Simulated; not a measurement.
Computed with an electronic-structure code, DFT PBE, scalar-relativistic, plane waves, PAW. All cells share a 420 eV cutoff and Γ-centred k meshes spaced at most about 0.3 Å⁻¹ (about 0.25 or finer for metals, 2π included). Spin is collinear in cells that carry moments; the others ran without spin or lost their moments.

All energies are static (0 K, no zero-point motion).

Question: Which of these relaxed structures of WCl2F2 is the lowest in energy?
1.
(parallel moments up to 1.9 μB)
```cif
data_structure
_symmetry_space_group_name_H-M 'P4/mmm'
_symmetry_Int_Tables_number 123
_cell_length_a 3.3249
_cell_length_b 3.3249
_cell_length_c 9.6642
_cell_angle_alpha 90.000
_cell_angle_beta 90.000
_cell_angle_gamma 90.000
_cell_volume 106.84
loop_
_atom_site_label
_atom_site_type_symbol
_atom_site_symmetry_multiplicity
_atom_site_Wyckoff_symbol
_atom_site_fract_x
_atom_site_fract_y
_atom_site_fract_z
_atom_site_occupancy
W1 W 1 a 0.00000 0.00000 0.00000 1
Cl1 Cl 2 e 0.00000 0.50000 0.50000 1
F1 F 2 h 0.50000 0.50000 0.11978 1
```

2.
(no moments)
```cif
data_structure
_symmetry_space_group_name_H-M 'I4/mmm'
_symmetry_Int_Tables_number 139
_cell_length_a 5.3600
_cell_length_b 5.3600
_cell_length_c 6.0619
_cell_angle_alpha 90.000
_cell_angle_beta 90.000
_cell_angle_gamma 90.000
_cell_volume 174.16
loop_
_atom_site_label
_atom_site_type_symbol
_atom_site_symmetry_multiplicity
_atom_site_Wyckoff_symbol
_atom_site_fract_x
_atom_site_fract_y
_atom_site_fract_z
_atom_site_occupancy
W1 W 2 a 0.00000 0.00000 0.00000 1
Cl1 Cl 4 d 0.00000 0.50000 0.25000 1
F1 F 4 e 0.00000 0.00000 0.30141 1
```

Answer: 2. The other, cell 1, lies 0.95 eV/atom higher. Forms: cell 2 I4/mmm; cell 1 P4/mmm. Counting Cl or F atoms around W (for each partner element, those within 1.25 times its shortest distance or 1.15 times the sum of covalent radii, where it is the nearest in units of that sum or under 1.3; a plus sign parts groups by distance over the sum of covalent radii; the shortest distance is added where it exceeds 1.18 times the sum of covalent radii): cell 2 has W 2+8; cell 1 has W 8 from 2.6 Å. Both come from invented guesses.

No dispersion correction is applied, so the spacing and binding between layers, chains or molecules are poorly described (P4/mmm), and this can change margins and order among such cells. These runs have no spin–orbit coupling, which can matter for W. A magnetic state wasn't ruled out in cells without spin, among them I4/mmm. Another magnetic order may lie lower. Cells relaxed within their symmetry can be saddle points. Some candidate types were left out of the draw beforehand, so a known form may be missing.
